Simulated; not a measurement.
## Two states of VF2

```xyz
6
Lattice="5.0288 0.0000 0.0000 0.0000 5.0288 0.0000 0.0000 0.0000 3.3057" Properties=species:S:1:pos:R:3 pbc="T T T"
V     0.0000    0.0000    0.0000
V     2.5144    2.5144    1.6528
F     1.5288    1.5288    0.0000
F     3.5000    3.5000    0.0000
F     4.0432    0.9856    1.6528
F     0.9856    4.0432    1.6528
```

Single point with r2SCAN, with U_eff = 3.1 eV on V d (all-electron-ortho-atomic projectors). Cutoff 500 eV, PAW datasets, 5×5×7 Γ-centred k mesh, fermi-dirac filling (width 0.05 eV).

State A: V1 up, V2 down (collinear spin). State B: V1 up, V2 up (collinear spin).

Which state is lower, and how do they differ?

State B is lower by 1.2 meV an atom at zero smearing.

```
state  free energy (meV/atom)  largest moment in a small sphere (μB)  net moment (μB/cell)  gap on mesh (eV)  pressure (GPa)  largest force (eV/Å)
    A                     1.2                                   2.37                  0.00              3.75            -7.2                  0.12
    B                     0.0                                   2.37                  6.00              2.87            -7.2                  0.12
```

Origin: a known structure type with other elements, at an estimated volume, so it need not be a known compound. Caveats: an odd or shifted mesh can miss the band edges, so this level's true gap may be smaller.

Time and hardware: of two timed runs behind this (inputs of 6 atoms), the shorter took 82 s of wall time and the longer 85 s, on one thread (processor not recorded). The program was a development build.
